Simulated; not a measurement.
Write the native input for the program that does the following.

```
Task                : single point
Functional          : LDA
Potentials or basis : built-in PAW
Cutoff              : 420 eV (not typed: the program's choice for these potentials)
k mesh              : 4 × 4 × 6
Occupations         : gaussian, width 0.05 eV
Spin                : collinear spin, ferrimagnetic start
Starting moments    : [2.0, -1.0, 0.0, 0.0] μB
Hubbard terms       : Co d U = 6 eV
Hubbard projectors  : ortho-atomic (the default)
Double counting     : fll (the default)
```

CoS:

```
CELL_PARAMETERS angstrom
3.10980 3.10980 0.00000
-3.10980 3.10980 0.00000
0.00000 0.00000 3.10980
ATOMIC_POSITIONS crystal
Co 0.00000 0.00000 0.00000
Co 0.50000 0.50000 0.00000
S 0.50000 0.00000 0.50000
S 0.00000 0.50000 0.50000
```

Measurements of this composition are mostly on another form, of space group No. 194.

The cell isn't the ideal one: another cell of the same crystal, with 4 atoms.

These files were run (other wordings do the same):

input.yaml

```yaml
crystal:
  lattice:
    - [3.10979757, 3.10979757, 0.0]
    - [-3.10979757, 3.10979757, 0.0]
    - [0.0, 0.0, 3.10979757]
  atoms:
    - { symbol: Co, position: [0.0, 0.0, 0.0], spin: 2.0 }
    - { symbol: Co, position: [0.5, 0.5, 0.0], spin: -1.0 }
    - { symbol: S, position: [0.5, 0.0, 0.5] }
    - { symbol: S, position: [0.0, 0.5, 0.5] }
hamiltonian:
  xc: lda
  pseudopotentials: { kind: paw }
  hubbard: { sites: [{ species: Co, l: d, u_eff: 6.0 }] }
magnetization:
  spin_polarized: true
kpoints:
  mp_grid: { grid: [4, 4, 6] }
scf:
  occupations: { method: gaussian, width: 0.05 }
output:
  forces: true
  stress: true
  eigenvalues: true
```

Potentials or basis: built-in PAW.

Launch:

```bash
$ dft run input.yaml --threads 2 --pin off --max-ram 5632MiB --backend cpu --events-out ev --progress --plain --runs-dir out
```

Results of the run:

* Pressure: -5.9 GPa
* Band gap on the k mesh: none (metal or under the smearing width)
* Net moment: 0.12 μB per cell
* Absolute moment: 5.30 μB per cell
* Site moments: Co +2.57, -2.49; S +0.01 μB

Caveat: the magnetic or orbital state may not be the lowest; the PAW data sets come from PBE, with cores solved anew for the run's functional, which leaves a small shift of forces and pressure.

Wall time 13 s on 2 threads of Intel(R) Xeon(R) Processor @ 2.70GHz (shared host), peak memory 0.56 GiB.
